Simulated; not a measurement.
**6 guesses for Si6Ge and where they end**

Theory: DFT PBE, scalar-relativistic, plane waves, PAW. All cells share a 420 eV cutoff and Γ-centred k meshes spaced about 0.3 Å⁻¹ or finer (0.25 for metals, 2π included). No spin polarisation in the final relaxations.

Each guess was relaxed in cell and atoms at zero pressure, within the symmetry of its start. All energies are static (0 K, no zero-point motion). Coordination counts Si atoms around Ge (those within 1.25 times the shortest such distance or 1.15 times the sum of covalent radii; the shortest distance is added where it is long for a bond).

```tsv
guess	made from	start group	V start (Å³/atom)	end group	V end (Å³/atom)	coordination at the end	gap on mesh (eV)	E over the lowest end (meV/atom)
1	random cell	Cm	17.0	Cm	17.6	Ge 5	0	52
2	random cell	I4/mmm	19.5	I4/mmm	17.5	Ge 8 from 2.8 Å	0	55
3	random cell	C2/m	19.0	Cmmm	16.4	Ge 8 from 2.8 Å	0	0
4	random cell	Immm	17.8	Immm	16.0	Ge 12 from 2.9 Å	0	72
5	random cell	P-6m2	15.5	?	?	?	?	?
6	random cell	I-4	18.1	I-4	18.2	Ge 4	0	65
```

Guess 5 as it starts:

```xyz
7
Lattice="4.8153 0.0000 0.0000 -2.4076 4.1702 0.0000 0.0000 0.0000 5.4092" Properties=species:S:1:pos:R:3 pbc="T T T"
Si   -1.0093    3.3628    0.9330
Si    0.0000    1.6147    0.9330
Si    1.0093    3.3628    0.9330
Si   -1.0093    3.3628    4.4762
Si    0.0000    1.6147    4.4762
Si    1.0093    3.3628    4.4762
Ge    2.4076    1.3901    2.7046
```

Q: Fill in the missing row: what does this guess relax into, and where does it rank?

A: It ends in space group P6/mmm (No. 191), with a = 5.213 Å, c = 4.968 Å, 16.7 Å³/atom and no gap. It lies 28 meV/atom over the lowest end, above guess 3 and below guess 1. Counting Si atoms around Ge, this end has Ge 12 from 2.9 Å and the lowest (guess 3) has Ge 8 from 2.8 Å.

```cif
data_structure
_symmetry_space_group_name_H-M 'P6/mmm'
_symmetry_Int_Tables_number 191
_cell_length_a 5.2126
_cell_length_b 5.2126
_cell_length_c 4.9683
_cell_angle_alpha 90.000
_cell_angle_beta 90.000
_cell_angle_gamma 120.000
_cell_volume 116.91
loop_
_atom_site_label
_atom_site_type_symbol
_atom_site_symmetry_multiplicity
_atom_site_Wyckoff_symbol
_atom_site_fract_x
_atom_site_fract_y
_atom_site_fract_z
_atom_site_occupancy
Si1 Si 6 i 0.50000 0.50000 0.24789 1
Ge1 Ge 1 b 0.00000 0.00000 0.50000 1
```

The zero of energy is the elements' standard structures at the same level; no fitted shifts are applied.

Q: Is the lowest end bound against the elements?

A: No: its formation energy is +0.36 eV/atom. The separate elements lie lower, so it is unstable against them.

The k mesh leaves some 4 meV/atom of noise in the energy of each metallic cell. With atoms moved at random, P6/mmm (by 80 meV/atom) fell into a lower structure; Cm came back. Without a clear test, and held by symmetry: Cmmm, I4/mmm, I-4 and Immm. A lower structure may well exist outside this small set. Some structure types and database cells were kept out of the candidates from the start, so a known form may be missing.

All the ends are metallic, and the lowest lies +0.36 eV/atom above the elements. This is far more than Si and Ge should pay for mixing, since they are isovalent, close in size and form a continuous diamond-type solid solution. The cost therefore probably reflects the loss of the tetrahedral sp³ network, not weak Si–Ge bonding. A 7-atom cell like that of guess 5 cannot even hold a diamond lattice, which needs an even number of sites.

Ge coordination does not order the energies: the fourfold I-4 end lies above both the eightfold Cmmm and the twelvefold P6/mmm ends. This suggests that strain and overcoordination in the majority Si framework matter more than the Ge site.

Nor is Cmmm the real floor. P6/mmm gains 80 meV/atom once its symmetry is broken, more than the 28 meV/atom separating it from Cmmm, so the distorted structure falls below every listed end. The positive formation energy thus says nothing against the known diamond-type alloy.

Timing: 12 of the runs behind this (inputs of 7 atoms; 2 unconverged or failed) lasted 14 s to 3 min of wall time each (median 51 s), on one thread of Intel Xeon Platinum 8488C (Sapphire Rapids). Launch command: `dft run input.yaml --threads 1 --pin off --max-ram 2560MiB --backend cpu --events-out ev --progress --plain --runs-dir out`. The hosts were shared with other jobs. The program was a development build.
